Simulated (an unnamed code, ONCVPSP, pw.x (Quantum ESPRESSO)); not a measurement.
**gallium (Ga): does the ONCV potential hold in the solid?**

ONCVPSP 4.0.1.1 (patched build) input, shortened (lines: element, Z, core and valence counts, functional; n l f; lmax; l rc ep ncon nbas qcut; lloc lpopt rc5 dvloc0; l nproj debl; icmod fcfact rcfact), PBE, scalar-relativistic:

```
  Ga 31.00    6    2        4      upf
    1    0    2.00
    2    0    2.00
    2    1    6.00
    3    0    2.00
    3    1    6.00
    3    2   10.00
    4    0    2.00
    4    1    1.00
    2
    0    2.28    0.00    4    9    2.90
    1    2.58    0.00    3    6    3.10
    2    2.58    0.40    3    7    5.00
    4    5    1.66    1.00
    0    3    3.50
    1    2    3.00
    2    2    3.60
    0    0.00    0.00
```

Crystal test: bcc Ga in pw.x 7.5, no spin, 14³ k-points, Fermi–Dirac smearing 0.01 Ry, cutoffs 95/380 Ry. The reference is all-electron LAPW (unnamed code) with the same functional, mesh and smearing; V0 and B0 come from Birch–Murnaghan fits to the pressures at five volumes. Errors are pseudo minus all-electron; Δ is the rms difference of the E(V) curves that follow from these fits, minima aligned, over ±6 % about the mean V0. Mesh and smearing are coarse, so the numbers serve the comparison and aren't converged zero-temperature values; the lattice is a test structure that the element need not adopt.

All-electron: a0 = 3.373 Å (V0 = 19.18 Å³/atom), B0 = 46.6 GPa.

**Question.** How far does the potential miss the all-electron equation of state?

**Answer.** mean pressure error (GPa): -1.78; a0 (Å): 3.330; a0 error (%): -1.25; B0 error (%): +13.1; Δ (meV/atom): 7.7. This is a poor potential for the solid.

```tsv
V (Å³/atom)	P all-electron (GPa)	P pseudo (GPa)
18.452	2.00	0.05
18.937	0.61	-1.24
19.423	-0.57	-2.34
19.909	-1.57	-3.27
20.394	-2.44	-4.06
```

**Question.** At the middle volume, how do free energy and pressure move when the wave cutoff is lowered (ecutrho kept at four times it)?

**Answer.**

| cutoff (Ry) | shift of F (meV/atom) | shift of P (GPa) |
| --- | --- | --- |
| 43 | +16.7 | +0.01 |
| 57 | +10.0 | -0.04 |
| 76 | +6.6 | -0.14 |

Input at the middle volume:

```
&control
  calculation='scf', prefix='x', pseudo_dir='./', outdir='./tmp', tstress=.true., disk_io='none'
/
&system
  ibrav=0, nat=1, ntyp=1, ecutwfc=95, ecutrho=380, nbnd=8,
  occupations='smearing', smearing='fd', degauss=0.01
/
&electrons
  conv_thr=1e-09, mixing_beta=0.4, electron_maxstep=70
/
ATOMIC_SPECIES
Ga 1.0 Ga.UPF
CELL_PARAMETERS angstrom
  -1.69337095 1.69337095 1.69337095
  1.69337095 -1.69337095 1.69337095
  1.69337095 1.69337095 -1.69337095
ATOMIC_POSITIONS crystal
Ga 0.0000 0.0000 0.0000
K_POINTS automatic
14 14 14 0 0 0
```

```bash
pw.x < Ga.scf.in > Ga.scf.out
```

Lines of the output:

```
Message from routine setup:
     using ibrav=0 with symmetry is DISCOURAGED, use correct ibrav instead
     lattice parameter (alat)  =       5.5426  a.u.
     unit-cell volume          =     131.0729 (a.u.)^3
     number of electrons       =         3.00
     number of Kohn-Sham states=            8
     kinetic-energy cutoff     =      95.0000  Ry
     charge density cutoff     =     380.0000  Ry
     scf convergence threshold =      1.0E-09
     Exchange-correlation= PBE
     number of k points=   104  Fermi-Dirac smearing, width (Ry)=  0.0100
     iteration #  1     ecut=    95.00 Ry     beta= 0.40
     total energy              =      -4.42600385 Ry
     estimated scf accuracy    <       0.00289555 Ry
     iteration #  2     ecut=    95.00 Ry     beta= 0.40
     total energy              =      -4.42580935 Ry
     estimated scf accuracy    <       0.00094332 Ry
     iteration #  3     ecut=    95.00 Ry     beta= 0.40
     total energy              =      -4.42582883 Ry
     estimated scf accuracy    <       0.00000051 Ry
     iteration #  4     ecut=    95.00 Ry     beta= 0.40
     total energy              =      -4.42582934 Ry
     estimated scf accuracy    <          6.8E-09 Ry
     iteration #  5     ecut=    95.00 Ry     beta= 0.40
     the Fermi energy is     5.4796 ev
!    total energy              =      -4.42582935 Ry
     estimated scf accuracy    <          9.0E-10 Ry
     smearing contrib. (-TS)   =      -0.00193393 Ry
     The total energy is F=E-TS. E is the sum of the following terms:
     one-electron contribution =       2.20760714 Ry
     hartree contribution      =       0.02051552 Ry
     xc contribution           =      -1.53435775 Ry
     ewald contribution        =      -5.11766033 Ry
     convergence has been achieved in   5 iterations
          total   stress  (Ry/bohr**3)                   (kbar)     P=      -23.37
     Message from routine punch:
     Nothing written, as per user request (disk_io='none')
```

The run at the middle volume (104 k-points, 5 iterations) took about 17 s on one core of a shared host (Neoverse-V2, 96 threads, 742 GiB, load 85).
